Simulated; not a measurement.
Theory: DFT PBE, scalar-relativistic, plane waves, PAW. All cells share a 420 eV cutoff and Γ-centred k meshes spaced at most about 0.3 Å⁻¹ (about 0.25 or finer for metals, 2π included). No spin polarisation.

Each guess is relaxed in cell and atoms at zero pressure, on a coarse mesh first where it starts far from rest and then on a converged one. The steps can't lower the symmetry of the start, but it can rise. Energies are static (0 K, no zero-point motion).

Two unrelaxed guesses for Mo2W3:

A.

```yaml
crystal:
  lattice:
    - [-1.45967, 1.45967, 10.32144]
    - [1.45967, -1.45967, 10.32144]
    - [1.45967, 1.45967, -10.32144]
  atoms:
    - { symbol: Mo, position: [0.70000, 0.70000, 0.00000] }
    - { symbol: Mo, position: [0.30000, 0.30000, 0.00000] }
    - { symbol: W, position: [0.90000, 0.90000, 0.00000] }
    - { symbol: W, position: [0.50000, 0.50000, 0.00000] }
    - { symbol: W, position: [0.10000, 0.10000, 0.00000] }
```

B.

```yaml
crystal:
  lattice:
    - [2.31708, 1.33777, 4.72973]
    - [-2.31708, 1.33777, 4.72973]
    - [0.00000, -2.67554, 4.72973]
  atoms:
    - { symbol: Mo, position: [0.30000, 0.30000, 0.30000] }
    - { symbol: Mo, position: [0.70000, 0.70000, 0.70000] }
    - { symbol: W, position: [0.10000, 0.10000, 0.10000] }
    - { symbol: W, position: [0.50000, 0.50000, 0.50000] }
    - { symbol: W, position: [0.90000, 0.90000, 0.90000] }
```

Question: Do they relax into the same structure? If not, which is lower?

Answer: No. B ends lower, by 0.37 eV/atom. A: I4/mmm at 17.6 Å³/atom → I4/mmm at 16.4 Å³/atom; B: R-3m at 17.6 Å³/atom → R-3m at 16.0 Å³/atom. Counting all near atoms (those within 1.25 times the shortest distance at each site; a plus sign parts nearer from farther groups), the end of A has Mo 4+8, W 4+8 and the end of B has Mo 8+6, W 8+6. End of A. Conventional cell: a = 2.668 Å, c = 22.982 Å. Mo has 4 Mo at 2.67 Å, 4 W at 2.97 Å and 4 Mo at 2.98 Å; W on a site of symmetry 4mm has 4 W at 2.67 Å, 4 Mo at 2.97 Å and 4 W at 2.97 Å; W on a site of symmetry 4/mmm is surrounded by 4 W at 2.67 Å and 8 W at 2.97 Å. End of B. Conventional cell: a = 4.490 Å, c = 13.747 Å. Around Mo lie 5 W at 2.75 Å, 3 Mo at 2.75 Å and 6 W at 3.17–3.18 Å; W on a site of symmetry 3m has 4 W at 2.75 Å, 4 Mo at 2.75 Å, 3 Mo at 3.17 Å and 3 W at 3.17 Å; W on a site of symmetry -3m has 2 Mo at 2.75 Å, 6 W at 2.75 Å and 6 Mo at 3.18 Å.

Ends held by symmetry can be saddle points. Neither end is the lowest form computed: that has Mo and W ordered on bcc sites, space group P4/m (No. 83) and lies 4 meV/atom below the better end. Spin–orbit coupling, which can matter for W, is left out. Some candidate types were left out of the draw beforehand, so a known form may be missing.
